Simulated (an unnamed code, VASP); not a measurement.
# Cross-check of Ga28N27 (start site: Ga_i (6-fold void)) between VASP and the unnamed code

Wanted: the spread between two codes on one cell, functional and k mesh. The cell is taken from a series of runs on this material, whose earlier steps may have relaxed, scaled, displaced or heated it; both programs get it as it stands.

Program: the unnamed code. Level of theory: plane waves, with VASP 6.6.1 beside it; r2SCAN. Results are calculated unless marked as measured.

### 1. Starting point

The cell holds 55 atoms: 28 Ga and 27 N. Its edges and angles: a = 9.542 Å, b = 9.542 Å, c = 9.542 Å, α = 60.0°, β = 60.0°, γ = 60.0°. It derives from GaN (GaN (F-43m)). Nearest the centre at fractional (0.208, 0.875, 0.708): Ga28 at 0.95 Å, N37 at 1.84 Å, N46 at 1.85 Å, N31 at 1.85 Å, Ga18 at 2.07 Å, Ga3 at 2.08 Å, Ga12 at 2.08 Å, N35 at 2.88 Å.

Coordinates:

```xyz
55
Lattice="0.0000 6.7473 6.7473 6.7473 0.0000 6.7473 6.7473 6.7473 0.0000" Properties=species:S:1:pos:R:3 pbc="T T T"
Ga    0.2177    6.7375    6.7652
Ga    2.2425    2.2345    0.0086
Ga    4.4861   11.0073    6.7631
Ga    8.9900    6.7272    2.2632
Ga    4.4963    2.2340    2.2627
Ga    6.7598   11.2115    9.0358
Ga    4.4874    6.7353   11.0365
Ga    6.7611    9.0093   11.2385
Ga    8.9614   11.2093   11.2375
Ga    6.7461    8.9941    2.2759
Ga    2.2302    4.4782    2.2753
Ga    4.4887    6.7364    2.4933
Ga    8.9782    8.9930    4.5080
Ga    4.4968    4.4902    4.5184
Ga    6.7338    6.7269    4.5190
Ga    4.4898    2.4661    6.7651
Ga    6.7342    4.4906    6.7559
Ga    8.7601    6.7347    6.7637
Ga    6.7450   11.2261    4.5080
Ga    2.2422    6.7448    4.5184
Ga    4.4792    8.9814    4.5187
Ga    8.9896   11.2376    6.7731
Ga    4.4880    6.7360    6.7644
Ga    6.7332    8.9811    6.7729
Ga   11.2267   11.2380    9.0105
Ga    6.7334    6.7444    9.0100
Ga    8.9633    9.0081    9.0360
Ga   11.2359    6.7370    6.7620
N     1.1448    1.1394    1.1685
N     3.3381    3.3329    1.1676
N     5.6017    5.6229    1.1318
N     3.3385    1.1382    3.3621
N     5.6076    3.3628    3.3900
N     7.8608    5.6163    3.3897
N     5.6051    1.1061    5.6505
N     7.8613    3.3619    5.6450
N    10.1189    5.6183    5.6500
N     1.1149    3.3628    3.3926
N     3.3383    5.5864    3.4200
N     5.6386    7.8859    3.4210
N     3.3387    3.3920    5.6151
N     5.6122    5.6114    5.6401
N     7.8324    7.8854    5.6152
N     5.6392    3.3930    7.9158
N     7.8327    5.5865    7.9149
N    10.1223    7.8505    7.8797
N     1.1439    5.5868    5.6151
N     3.3634    7.8600    5.6400
N     5.6376   10.0799    5.6148
N     3.3636    5.6116    7.8887
N     5.6122    7.8602    7.8890
N     7.8616   10.1097    7.8837
N     5.6379    5.5867   10.1093
N     7.8620    7.8557   10.1375
N    10.1158   10.1087   10.1369
```

### 2. The unnamed code: single point, r2SCAN

The unnamed code runs on its PAW soft_1 files.

With cell and atoms fixed, the geometry can't cause a difference; cores, projectors, grids and the points listed under the comparison can.

Contents of input.yaml:

```yaml
crystal:
  checkpoint: "../qp2_M1.relax.run"
  host: checkpoint
basis:
  ecutwfc: 500
  xc_grid: 2
hamiltonian:
  xc: r2scan
  pseudopotentials: { kind: paw, paw: { folder: soft_1 } }
kpoints:
  mp_grid: { grid: [2, 2, 2], shift: [0.5, 0.5, 0.5] }
scf:
  occupations: { method: fixed }
  max_iter: 100
output:
  forces: true
  eigenvalues: true
  charged_corrections: { defect_position: [0.208333, 0.875, 0.708333] }
checkpoint:
  read: "../qp2_M1.relax.run"
  write: "../qp2_M1.point_neutral.run"
  compress: false
  write_wavefunctions: false
  write_every: 100000
magnetization:
  spin_polarized: true
  initial_magnetization: 1
  spin_locking: { lock_magnetization: hard }
```

The run is started by

```sh
dft run input.yaml --threads 4 --pin off --max-ram 15073MiB --backend cpu --events-out ev --progress --plain --runs-dir out
```

Numbers of over 12 decimals in the logs are rounded to 6 here.

Log:

```text
Warning: This run holds its total moment fixed (magnetization.spin_locking.lock_magnetization: hard) and mixes its density by anderson or broyden (scf.mixing.algorithm, typed or taken by auto). Slabs with a fixed moment have converged under broyden above another state at the same moment, at the default mixing steps and at smaller ones, and under scf.lower_state_search: standard, light or off a state that such a mixer [...]
checkpoint.read: the saved state was converged at a total charge of 2 e, and this run's is 0 e: a saved density that it takes is scaled to its electron count
crystal.checkpoint: the structure is that of <dir>, a `relax` run, at its step 8: its result, under r2scan at a charge of 2 e; 55 atoms read, 0 with a starting moment; this deck's charge is 0 e; crystal.structure_sha256 for this input is
Engine: dft, aarch64-unknown-linux-gnu
Pseudopotentials: kind: paw
Pseudopotential: Ga, paw, valence charge 13, recommended cutoff 500 eV (meta_gga), soft_1/Ga.paw
Pseudopotential: N, paw, valence charge 5, recommended cutoff 500 eV (meta_gga), soft_1/N.paw
Functional definition: r2SCAN
  parameter k0 = 0.174
  parameter k1 = 0.065
  parameter a1 = 4.9479
  exchange = r2scan_x(k0 = k0, k1 = k1, a1 = a1)
  correlation = r2scan_c
Crystal: 55 atoms, lattice volume = 614.353 Å³
Basis set: ecut = 500 eV, 15593 PW (Γ), exchange–correlation on 144×144×144 points (8 copies of the dense FFT grid, shifted against one another)
Bands: 305, of which v1, the nominal top of the filled ones, is band 250 counted from 1 (249 counted from 0)
Symmetry: 1 space group operations
Space group: P1 (ITA 1), of the structure as read, at distance tolerance 8.5e-5 Å
Magnetic group: BNS 1.1 (UNI 1), of the structure as read, at distance tolerance 8.5e-5 Å
k-points: 4 of 8 (time reversal used)
Non-local potential: Ga, projectors of the file, l = 0: 2, l = 1: 2, l = 2: 3, l = 3: 1
Non-local potential: N, projectors of the file, l = 0: 2, l = 1: 2, l = 2: 1
PAW form: soft (Blöchl's): semilocal exchange-correlation on the pseudo side does not see the compensation charge
PAW frozen core: Ga, regenerated for the run's functional (the file was generated under x = pbe(κ = 0.804, μ = 0.219515), c = pbe(β = 0.066725))
PAW frozen core: N, regenerated for the run's functional (the file was generated under x = pbe(κ = 0.804, μ = 0.219515), c = pbe(β = 0.066725))
PAW one-centre angular grid: Ga, 590 points (default); XC on 160 Gauss nodes
PAW one-centre angular grid: N, 302 points (default); XC on 160 Gauss nodes
Initial density: read from a saved state, or passed on in memory by an earlier SCF of this step, an earlier step, the calling program or the single point that the run made first
Starting moments: Σ|m| = 1 μB on 55 of 55 sites; this step starts from the density that it was given
Initial wavefunctions: those read from a saved state, or passed on in memory by an earlier step or the calling program
Functional: x = r2scan, c = r2scan; τ floored in thin density (d = 2e-4 eV/Å³)
iter 1 solved again at ethr=2.96e-4 eV; its pass at ethr=3.10e-3 eV (dr2=1.48e0 eV) is discarded
SCF iter   1: F=—  HF=-116542.157461 eV  |F-HF|=—  |Δ(HF+E_count)|=         —  Δρ=1.03e-2 (↑9.71e-3 ↓1.03e-2)  dr2=1.45e0  dr2_τ=2.12e-3  dr2_m=8.73e-3  M=1.000 μB ∫|m|=1.035 μB  β_m=1.20  ethr=2.96e-4  ⟨swp⟩=1.0  Hψ=6822  notcnv=0  defer=402
preconditioner: auto → Resta (q_TF=auto, 2.635 Å⁻¹)  ε∞=4.8  [insulator: Δε(μ)=0.209 eV  Ē_g=17.183 eV  n_scr=180 (ndim 8)  ℏωp=33.5 eV  f_vac=0.002  ε∞_Penn≈4.8]
spin=Collinear: Resta preconditioning applied to the charge; magnetization (m = ρ↑ − ρ↓) channel mixes plain (no charge-response kernel on spin).
SCF iter   2: F=—  HF=-116541.765659 eV  |F-HF|=—  |Δ(HF+E_count)|=   3.92e-1  Δρ=5.85e-3 (↑5.85e-3 ↓5.77e-3)  dr2=5.48e-1  dr2_τ=6.19e-4  dr2_m=7.20e-4  M=1.000 μB ∫|m|=1.027 μB  β_m=1.20  ethr=2.91e-4  ⟨swp⟩=3.0  Hψ=3751  notcnv=0  defer=422  κ⁻¹=1.0e0(r=1)
SCF iter   3: F=—  HF=-116541.573526 eV  |F-HF|=—  |Δ(HF+E_count)|=   1.92e-1  Δρ=1.26e-3 (↑1.13e-3 ↓1.26e-3)  dr2=4.34e-2  dr2_τ=1.57e-4  dr2_m=3.41e-4  M=1.000 μB ∫|m|=1.035 μB  β_m=1.20  ethr=1.10e-4  ⟨swp⟩=2.0  Hψ=3840  notcnv=0  defer=425  κ⁻¹=1.4e-2(r=2)
SCF iter   4: F=—  HF=-116541.568607 eV  |F-HF|=—  |Δ(HF+E_count)|=   4.92e-3  Δρ=8.35e-4 (↑7.86e-4 ↓8.35e-4)  dr2=1.21e-2  dr2_τ=9.12e-5  dr2_m=4.58e-5  M=1.000 μB ∫|m|=1.030 μB  β_m=1.20  ethr=8.70e-6  ⟨swp⟩=2.0  Hψ=4043  notcnv=0  defer=428  κ⁻¹=1.0e-2(r=3)
[...]
k-point 1 ↑: bands = [... 246 lower, 9.3720, 9.5095, 13.2976, 13.5809, 13.9585, 14.4224, 14.5079, 14.5571, ... 51 higher]
  k-point 2 ↑: bands = [... 246 lower, 9.3720, 9.5095, 13.2955, 13.5816, 13.9591, 14.4228, 14.5106, 14.5539, ... 51 higher]
  k-point 3 ↓: bands = [... 246 lower, 9.3845, 9.5175, 13.3802, 13.6913, 14.0255, 14.5169, 14.6077, 14.6415, ... 51 higher]
```

It took 3.6 min on 4 threads of Arm Neoverse V1, shared host; peak memory 5 GiB.

The column dr2 measures how far the density is from self-consistency, as an energy; F and HF (Harris–Foulkes) agree once it is small.

### 3. VASP: single point, r2SCAN

The same cell, functional and mesh now go to VASP, with its own data sets.

Lines of VASP's logs that name or quote its potential files are left out.

Contents of INCAR:

```
SYSTEM = Ga28N27
PREC = Accurate
ENCUT = 580
EDIFF = 1E-06
NELM = 200
ISMEAR = 0
SIGMA = 0.01
LREAL = Auto
ALGO = Normal
METAGGA = R2SCAN
LASPH = .TRUE.
NBANDS = 289
ISPIN = 2
MAGMOM = 0 0 0 0 0 0.01 0 0.01 0 0 0 0 0 0 0 0 0 0 0 0 0 0 0 0 0 0 0.01 0.02 0 0 0.02 0 0 0 0.02 0 0.01 0.01 0 0 0 0 0 0 0 0.02 0 0 0 0 0 0 0 0 0
LORBIT = 11
LWAVE = .FALSE.
LCHARG = .FALSE.
ISIF = 2
ISYM = 0
NUPDOWN = 1
GGA_COMPAT = .FALSE.
LMIXTAU = .TRUE.
```

Contents of POSCAR:

```
Ga28N27
1.0
    0.0000000000      6.7472908298      6.7472908298
    6.7472908298      0.0000000000      6.7472908298
    6.7472908298      6.7472908298      0.0000000000
Ga N
28 27
Direct
    0.9844696446      0.0181859982      0.0140803093
    0.0000444355      0.0012275287      0.3311216773
    0.9844124988      0.0179281567      0.6469528084
    0.0000268818      0.3353991356      0.9969940517
    0.0000308802      0.3353256464      0.3310602705
    0.9994731543      0.3397017839      0.6621511860
    0.9844282859      0.6512700704      0.0137953615
    0.9994172638      0.6662201105      0.3358261760
    0.9993164239      0.6661741484      0.6619803844
    0.3352320806      0.0020725471      0.9977557900
    0.3351885725      0.0020292301      0.3285083954
    0.3513253808      0.0182008136      0.6470655511
    0.3351526911      0.3329652351      0.9976719055
    0.3343417666      0.3353207014      0.3311449105
    0.3343647231      0.3353921238      0.6626114104
    0.3513540550      0.6512889197      0.0141341618
    0.3343850020      0.6668909194      0.3311630864
    0.3511338147      0.6513034323      0.6470040749
    0.6661237763      0.0019929141      0.9976649123
    0.6684907082      0.0011652693      0.3311397589
    0.6684867353      0.0012245074      0.6626225439
    0.6685007971      0.3353264119      0.9969981546
    0.6678533268      0.3346895142      0.3304686132
    0.6684753595      0.3353150127      0.6625904223
    0.6685465837      0.6668740919      0.9970130835
    0.6684950714      0.6668624909      0.3310794040
    0.6729157004      0.6662869338      0.6621475602
    0.1677037928      0.8344709225      0.8307718054
    0.0861888022      0.0869910799      0.0826761188
    0.0861458381      0.0869085261      0.4078214906
    0.0854401639      0.0823024410      0.7479118313
    0.0860988908      0.4121959091      0.0825971376
    0.0848688678      0.4175610499      0.4135250673
    0.0848584541      0.4175139206      0.7475129866
    0.0853310725      0.7521189456      0.0786010813
    0.0848931672      0.7517316273      0.4133713378
    0.0851741476      0.7521976068      0.7475066778
    0.4179887649      0.0848218946      0.0804084349
    0.4200262940      0.0868489165      0.4079180415
    0.4200451336      0.0869702867      0.7487122346
    0.4200496491      0.4121448484      0.0826688678
    0.4178937844      0.4180107591      0.4137607303
    0.4200280178      0.4121823997      0.7486423770
    0.4201409460      0.7530408707      0.0827298038
    0.4200699272      0.7529765665      0.4078885647
    0.4155643770      0.7522659342      0.7479337383
    0.7453312526      0.0868663771      0.0826698922
    0.7511532344      0.0847306542      0.4137580553
    0.7452621692      0.0868867100      0.7486488920
    0.7511612917      0.4179981290      0.0805201733
    0.7511933456      0.4180190334      0.4137556500
    0.7508073402      0.4176146864      0.7475283162
    0.7453468077      0.7529321446      0.0826405884
    0.7507584370      0.7516966610      0.4135179889
    0.7506605777      0.7517093336      0.7475306122
```

Contents of KPOINTS:

```
Points of the shifted mesh
8
Reciprocal
 0.2500000000  0.2500000000  0.2500000000 1
 0.2500000000  0.2500000000  0.7500000000 1
 0.2500000000  0.7500000000  0.2500000000 1
 0.2500000000  0.7500000000  0.7500000000 1
 0.7500000000  0.2500000000  0.2500000000 1
 0.7500000000  0.2500000000  0.7500000000 1
 0.7500000000  0.7500000000  0.2500000000 1
 0.7500000000  0.7500000000  0.7500000000 1
```

PAW data sets: Ga_d and N (PBE family, release 64).

The run is started by

```sh
export OMP_NUM_THREADS=3
mpirun -np 1 vasp_std
```

Log:

```text
[banner, memory and clock lines left out]
running    1 mpi-ranks, on    1 nodes
[...]
Offloading initialized ...    1 GPUs detected
[...]
|                                                                             |
|               ----> ADVICE to this user running VASP <----                  |
|                                                                             |
|     You enforced a specific xc type in the INCAR file but a different       |
|     [... a line on the potential file left out ...]
|     I HOPE YOU KNOW WHAT YOU ARE DOING!                                     |
|                                                                             |

 LDA part: xc-table for (None), standard interpolation
 POSCAR, INCAR and KPOINTS ok, starting setup
[...]
entering main loop
       N       E                     dE             d eps       ncg     rms          rms(c)
DAV:   1     0.100131579678E+05    0.10013E+05   -0.19185E+05  9320   0.358E+03
DAV:   2     0.202201079671E+04   -0.79911E+04   -0.76245E+04  9248   0.104E+03
DAV:   3    -0.317680429846E+03   -0.23397E+04   -0.22109E+04 10792   0.358E+02
DAV:   4    -0.678944863415E+03   -0.36126E+03   -0.34941E+03 10000   0.137E+02
[...]
DAV:  19    -0.591766145062E+03   -0.26064E-05   -0.12191E-05 11600   0.142E-02    0.469E-03
DAV:  20    -0.591766149777E+03   -0.47150E-05   -0.34006E-06  7568   0.175E-02    0.348E-03
DAV:  21    -0.591766149427E+03    0.35005E-06   -0.84774E-07  5752   0.737E-03
   1 F= -.59176615E+03 E0= -.59176615E+03  d E =-.835209E-21  mag=     1.0000
```

Parts of OUTCAR (step 3):

```text
  FREE ENERGIE OF THE ION-ELECTRON SYSTEM (eV)
  ---------------------------------------------------
  free  energy   TOTEN  =      -591.7661494272 eV

  energy  without entropy=     -591.7661494272  energy(sigma->0) =     -591.76614943

 magnetization (x)
# of ion       s       p       d       tot
------------------------------------------
    1        0.002   0.011   0.004   0.016
    2        0.001   0.005   0.003   0.009
    3        0.003   0.011   0.003   0.017
    4        0.001   0.005   0.003   0.009
    5        0.001   0.004   0.003   0.009
    6        0.007   0.016   0.004   0.027
    7        0.003   0.011   0.003   0.017
    8        0.007   0.016   0.004   0.027
    9        0.000   0.009   0.004   0.013
   10        0.002   0.004   0.002   0.008
   11        0.002   0.006   0.002   0.011
   12        0.002   0.011   0.004   0.016
   13        0.002   0.006   0.002   0.011
[...]
--------------------------------------------------
tot          0.186   0.240   0.085   0.511

[... 1 further part left out ...]
```

The run ends at a pressure of 9.55 GPa, with forces up to 0.59 eV/Å.

### 4. Differences

Known differences besides the potentials themselves: VASP starts from the moments at which the unnamed code ended; VASP keeps PBE cores, the unnamed code makes them for the functional; fixed occupations in the unnamed code, narrow Gaussian smearing in VASP; the cutoff is 500 eV in the unnamed code and 580 eV in VASP (PREC = Accurate, projectors in real space). Total energies have different zeros and are not compared.

Both answers:

```
                             quantity  unnamed  VASP  difference
total moment, fixed by the input (μB)    1.00  1.00        0.00
```

Forces on 7 of the 55 atoms, those with the largest forces and the largest differences (eV/Å; atoms numbered as in POSCAR):

```
atom         unnamed x, y, z            VASP x, y, z
 Ga1    -0.353, 0.001, 0.001    -0.393, 0.003, 0.004
Ga12   -0.001, 0.001, -0.353    0.003, 0.003, -0.394
Ga16   -0.001, -0.353, 0.003  -0.002, -0.390, -0.001
 N31    0.292, -0.330, 0.288    0.325, -0.366, 0.321
 N35    0.287, 0.283, -0.330    0.317, 0.311, -0.360
 N37  -0.247, -0.239, -0.255  -0.277, -0.272, -0.285
 N46    -0.326, 0.289, 0.287    -0.356, 0.317, 0.319
```

The forces differ by 15 meV/Å r.m.s., which is 10.9 % of the r.m.s. force of 0.134 eV/Å (both taken over all components).

### 5. What came out

| Item | Value |
| --- | --- |
| r.m.s. force difference (single point, r2SCAN) | 15 meV/Å |

**Reading.** The r.m.s. force difference is 15 meV/Å (single point, r2SCAN), beyond the 12 meV/Å picked in this series as the mark of a large difference. What causes the difference of the single point, r2SCAN pair stays open here. How closely two codes agree says nothing of how well the functional describes the real material.

[Lines on the potential files, build, host, timing and source positions are cut from VASP's logs without a mark.]

[Logs are printed without paths, hosts, clocks, repeated set-up lines and the standing remarks that a program may print on its own settings, such as how far it seeks lower states.]

[Hosts, paths, dates, database ids (printed as entryN), source tags and the programs' standing remarks are cut or masked in the printed files.]

[VASP runs that did not converge can be left out without a line of their own.]
